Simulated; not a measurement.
This Pd3PtSe8 structure is the end of a relaxation. The cell was found from a structure generator's guess, not taken from experiment.

Method: DFT PBE, scalar-relativistic, plane waves, PAW. Cutoff 420 eV, Γ-centred mesh, Gaussian smearing, no spin polarisation.

```xyz
12
Lattice="3.7982 0.0000 0.0000 -1.8991 3.2894 0.0000 0.0000 0.0000 20.0940" Properties=species:S:1:pos:R:3 pbc="T T T"
Pd    0.0000    0.0000   14.9873
Pd    0.0000    0.0000    5.1067
Pd    0.0000    0.0000   10.0470
Pt    0.0000    0.0000    0.0000
Se    1.8991    1.0965   18.8059
Se    1.8991    1.0965    3.8258
Se    1.8991    1.0965    8.7536
Se    1.8991    1.0965   13.6932
Se    0.0000    2.1929   16.2681
Se    0.0000    2.1929    1.2881
Se    0.0000    2.1929    6.4007
Se    0.0000    2.1929   11.3404
```

Energies over the elements count from the elements' standard structures at the same level, with no fitted energy shifts.

Question: What space group does it have?

Answer: P-3m1 (No. 164). Conventional cell: a = 3.798 Å, c = 20.094 Å. Pd on a site of symmetry 3m has 6 Se at 2.54–2.55 Å; around Pd on a site of symmetry -3m lie 6 Se at 2.55 Å; around Pt lie 6 Se at 2.54 Å; Se on its first site has 3 Pt at 2.54 Å; 3 more sites not described.

Question: What is its formation energy per atom?

Answer: −0.30 eV/atom. A negative formation energy is needed for stability but isn't enough: competing phases decide.

Question: Is it a metal?

Answer: Yes, bands cross the Fermi level on the 12×12×2 mesh.

The last run used a 12×12×2 mesh (in the run's order of axes) for its 12-atom cell and Gaussian smearing of 0.10 eV. Weakly bound directions are ill-defined at this level, which has no dispersion term. These runs have no spin–orbit coupling, which can matter for Pt. The reference form of Se is held partly by dispersion forces, which this level lacks. A later test with randomly moved atoms came back to the same energy, though modes that don't fit the test's cell weren't probed.

Wall times with 12 atoms in the input, where recorded: PBE single point, 11 s; PBE cell relaxation (2 runs), 2.7 to 16 min each. They ran on 4 threads of Intel Xeon at 2.5 GHz (Skylake/Cascade Lake). Launch command: `dft run input.yaml --threads 4 --pin off --max-ram 8192MiB --backend cpu --events-out ev --progress --plain --runs-dir out`. Each time covers all that its run computed. The hosts were shared, so the times are rough. The program was a development build.
